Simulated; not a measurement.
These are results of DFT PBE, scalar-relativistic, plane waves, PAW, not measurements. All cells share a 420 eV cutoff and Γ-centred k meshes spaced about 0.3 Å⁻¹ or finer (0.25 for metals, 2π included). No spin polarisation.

These are static total energies at zero pressure.

Compare these two cells of Sc2Ga4N, each relaxed at this level.

A.

```
Sc Ga N
1.0
     1.61505    0.93245   13.31348
    -1.61505    0.93245   13.31348
     0.00000   -1.86489   13.31348
Sc Ga N
2 4 1
Direct
  0.63641 0.63641 0.63641
  0.36359 0.36359 0.36359
  0.19292 0.19292 0.19292
  0.80708 0.80708 0.80708
  0.91144 0.91144 0.91144
  0.08855 0.08855 0.08855
  0.00000 0.00000 0.00000
```

B.

```
Sc Ga N
1.0
     3.26249    0.00000    0.00000
    -1.63124    2.82540    0.00000
     0.00000    0.00000   26.53262
Sc Ga N
4 8 2
Direct
  0.33333 0.66667 0.45527
  0.66667 0.33333 0.54473
  0.33333 0.66667 0.04473
  0.66667 0.33333 0.95527
  0.00000 0.00000 0.29728
  0.00000 0.00000 0.20272
  0.66667 0.33333 0.13105
  0.66667 0.33333 0.36895
  0.00000 0.00000 0.79728
  0.00000 0.00000 0.70272
  0.33333 0.66667 0.63105
  0.33333 0.66667 0.86895
  0.00000 0.00000 0.50000
  0.00000 0.00000 0.00000
```

Question: Which form is favoured at zero pressure, and by what margin per atom?

Answer: B is lower, by 37 meV/atom. A has space group R-3m (No. 166), 17.2 Å³/atom and no gap on its mesh; B has space group P6_3/mmc (No. 194), 17.5 Å³/atom and no gap. In A, around Sc lie 3 N at 2.22 Å, 3 Ga at 2.98 Å and 9 Sc at 3.05–3.23 Å; Ga on its first site is surrounded by 6 Ga at 2.79–2.81 Å and 6 Ga at 3.23 Å; around N lie 6 Sc at 2.22 Å, 6 N at 3.23 Å and 2 Ga at 3.54 Å; 1 more site not described. In B, Sc has 3 N at 2.23 Å, 3 Ga at 2.97 Å, 3 Sc at 3.03 Å and 6 Sc at 3.26 Å; Ga on its first site is surrounded by 1 Ga at 2.51 Å, 3 Ga at 2.68 Å and 6 Ga at 3.26 Å; N is surrounded by 6 Sc at 2.23 Å; 1 more site not described. Both come from trial cells of a structure search, whose lowest cell (P-3m1, 16.9 Å³/atom) lies 35 meV/atom below the lower of the two.

Trial moments fell under 0.15 μB along the way in R-3m and P6_3/mmc; another start might hold them. With atoms moved at random, B (by 35 meV/atom) fell into a lower structure. A had no clear such test and can be a saddle point. Some types were kept out of the candidates beforehand, so the set may lack a known form.

Wall times with 7 to 14 atoms in the input, where recorded: PBE single point (4 runs), 19 to 24 s each; PBE cell relaxation (3 runs), 2.8 to 3.1 min each. They ran on one thread of Intel Xeon 6975P-C (Granite Rapids). Launch command: `dft run input.yaml --threads 1 --pin off --max-ram 2560MiB --backend cpu --events-out ev --progress --plain --runs-dir out`. This isn't a like-for-like benchmark. The hosts were shared with other jobs. The program was a development build.
